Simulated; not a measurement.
# What a trial cell of SiTeO₄ relaxes into

All numbers below come from an electronic-structure code, DFT PBE, scalar-relativistic, plane waves, PAW. Cutoff 420 eV, Γ-centred k mesh, Gaussian smearing, no spin polarisation in the final step.

The start puts SiTeO₄ on the zircon structure type (I4_1/amd, No. 141), with Te in place of Zr, at a guessed volume.

```
Si Te O
1.0
    -3.65857    3.65857    3.31310
     3.65857   -3.65857    3.31310
     3.65857    3.65857   -3.31310
Si Te O
2 2 8
Cartesian
  3.6586 0.0000 1.6565
  0.0000 0.0000 3.3131
  0.0000 3.6586 1.6565
  0.0000 0.0000 0.0000
  3.6586 2.3100 -1.1854
  5.0071 0.0000 0.4711
  0.0000 1.3486 2.1277
  2.3100 0.0000 0.4711
  3.6586 1.3486 2.8420
  1.3486 0.0000 4.4985
  3.6586 -1.3486 2.8420
  2.3100 3.6586 1.1854
```

Cell and atoms relax at zero pressure; the relaxation can't lower the symmetry of the start. After a coarse first stage the cell is made exact in the group found at 0.06 Å.

The zero of energy is the elements' standard structures at the same level (O₂ as a molecule); no fitted shifts are applied.

Task: Which crystal results?

Result: It keeps I4_1/amd (No. 141). The result still has the zircon structure. Conventional cell: a = 6.895 Å, c = 6.154 Å. Si is coordinated by 4 O at 1.65 Å; Te has 8 O at 2.26–2.34 Å; around O lie 1 Si at 1.65 Å.

```cif
data_structure
_symmetry_space_group_name_H-M 'I4_1/amd:1'
_symmetry_Int_Tables_number 141
_cell_length_a 6.8954
_cell_length_b 6.8954
_cell_length_c 6.1536
_cell_angle_alpha 90.000
_cell_angle_beta 90.000
_cell_angle_gamma 90.000
_cell_volume 292.58
loop_
_atom_site_label
_atom_site_type_symbol
_atom_site_symmetry_multiplicity
_atom_site_Wyckoff_symbol
_atom_site_fract_x
_atom_site_fract_y
_atom_site_fract_z
_atom_site_occupancy
Si1 Si 4 b 0.50000 0.00000 0.25000 1
Te1 Te 4 a 0.00000 0.50000 0.25000 1
O1 O 16 h 0.50000 0.32103 0.82215 1
```

Task: What are its volume, energy, density and gap?

Result: The volume per atom is 12.19 Å³. The density is 4.99 g/cm³, the energy over the elements is -1.686 eV/atom and the gap on the 6×6×6 mesh is 3.03 eV.

The final run used a 6×6×6 mesh on its 12-atom cell and 0.02 eV smearing. Spin–orbit coupling is left out. A structure relaxed within its symmetry needn't be a true minimum. The steps took about 2.2 core-minutes in all.